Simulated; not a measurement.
Method: DFT PBE, scalar-relativistic, plane waves, PAW. Cutoff 420 eV, Γ-centred meshes of about 0.25 Å⁻¹ or finer for metals and 0.3 Å⁻¹ for insulators (2π included), Gaussian smearing. No spin polarisation.

All energies are static (0 K, no zero-point motion).

Two relaxed structures of In₂S:

A.

```yaml
crystal:
  lattice:
    - [2.00764, 1.15911, 11.49057]
    - [-2.00764, 1.15911, 11.49057]
    - [0.00000, -2.31822, 11.49057]
  atoms:
    - { symbol: In, position: [0.63376, 0.63376, 0.63376] }
    - { symbol: In, position: [0.79766, 0.79766, 0.79766] }
    - { symbol: In, position: [0.20234, 0.20234, 0.20234] }
    - { symbol: In, position: [0.36624, 0.36624, 0.36624] }
    - { symbol: S, position: [0.07935, 0.07935, 0.07935] }
    - { symbol: S, position: [0.92065, 0.92065, 0.92065] }
```

B.

```yaml
crystal:
  lattice:
    - [4.04385, 0.00000, 0.00000]
    - [-2.02193, 3.50208, 0.00000]
    - [0.00000, 0.00000, 5.67750]
  atoms:
    - { symbol: In, position: [0.33333, 0.66667, 0.29350] }
    - { symbol: In, position: [0.66667, 0.33333, 0.70650] }
    - { symbol: S, position: [0.00000, 0.00000, 0.00000] }
```

Question: Which is lower in energy, and by how much?

Answer: They are level within the accuracy (5 meV/atom apart, with B the lower in these runs). A has space group R-3m (No. 166), 26.7 Å³/atom and no gap on its mesh; B has the anti-cadmium iodide type, space group P-3m1 (No. 164), 26.8 Å³/atom and no gap. Counting S atoms around In (those within 1.25 times the shortest such distance or 1.15 times the sum of covalent radii; the shortest distance is added where it is long for a bond; a slash parts the counts of unlike sites), A has In 3/3 from 2.9 Å and B has In 3. In A, In on its first site has 3 S at 2.82 Å and 3 In at 3.24 Å; In on its second site has 3 S at 2.92 Å and 3 In at 3.38 Å; S has 6 In at 2.82–2.92 Å. In B, In has 3 S at 2.87 Å and 3 In at 3.31 Å; S has 6 In at 2.87 Å. Both come from trial cells of a structure search.

For metals, differences of a few meV/atom aren't resolved. With atoms moved at random, B ended within 5 meV/atom of its own energy, in a cell of lower symmetry. Other cells relaxed within their symmetry can be saddle points.

Wall times, where recorded: PBE phonon run, 2 min on 3 threads; PBE cell relaxation (2 runs, 3 to 6 atoms), 57 s to 6.3 min each on one thread. They ran on Intel Xeon Platinum 8259CL (Skylake/Cascade Lake). Launch command of the longest: `dft run input.yaml --threads 1 --pin off --max-ram 2560MiB --backend cpu --events-out ev --progress --plain --runs-dir out`. The times give a sense of scale, and aren't a controlled comparison. The hosts were shared, and the program was a development build.
